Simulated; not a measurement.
Theory: DFT PBE, scalar-relativistic, plane waves, PAW. All cells share a 420 eV cutoff and Γ-centred k meshes spaced about 0.3 Å⁻¹ or finer (0.25 for metals, 2π included). No spin polarisation in the final relaxations.

All energies are static (0 K, no zero-point motion). All come from trial cells, and lower structures may exist.

Task: Which of these relaxed structures of Y2Be2Te3S2 is the lowest in energy?
A. Space group Cmmm (No. 65), orthorhombic, a = 8.130 Å, b = 8.690 Å, c = 6.280 Å. Y is surrounded by 2 S at 2.98 Å and 4 Te at 2.98–3.14 Å; Be has 1 Be at 1.97 Å, 2 Te at 2.35 Å, 2 Te at 3.29 Å and 1 S at 3.36 Å; Te on a site of symmetry 2/m has 2 Be at 2.35 Å, 2 S at 2.98 Å and 2 Y at 3.14 Å; around S on its first site lie 4 Te at 2.98 Å, 2 S at 3.14 Å and 2 Be at 3.36 Å; 2 more sites not described.
B. Space group I4/mmm (No. 139), tetragonal, a = 5.583 Å, c = 13.829 Å. Around Y lie 2 Te at 2.79 Å, 4 S at 3.10 Å and 2 Te at 3.46 Å; Be is surrounded by 1 S at 2.00 Å and 4 Te at 2.79 Å; around Te on a site of symmetry -4m2 lie 4 Be at 2.79 Å and 2 Y at 3.46 Å; around S lie 1 Be at 2.00 Å, 1 S at 2.71 Å and 4 Y at 3.10 Å; 1 more site not described.

Result: B. It has space group I4/mmm (No. 139); the next, A, with space group Cmmm (No. 65), lies 0.33 eV/atom higher. Counting S or Te atoms around Be and Y (for each partner element, those within 1.25 times its shortest distance or 1.15 times the sum of covalent radii, where it is the nearest in units of that sum or under 1.3; a plus sign parts groups by distance over the sum of covalent radii), the lowest has Y 2+6, Be 1+4 and the next has Y 6, Be 2.

These runs have no spin–orbit coupling, which can matter for Te. With atoms moved at random, I4/mmm (by 0.31 eV/atom) fell into a lower structure. Without a clear test, and held by symmetry: Cmmm. Some types were kept out of the candidates beforehand, so the set may lack a known form.

Cost: 4 of the runs behind this (PBE cell relaxation; inputs of 9 atoms) took 2.8 to 8.1 min of wall time each, on one thread of Arm Neoverse N1. Launch command: `dft run input.yaml --threads 1 --pin off --max-ram 2560MiB --backend cpu --events-out ev --progress --plain --runs-dir out`. The hosts were shared, so the times are rough. The program was a development build.
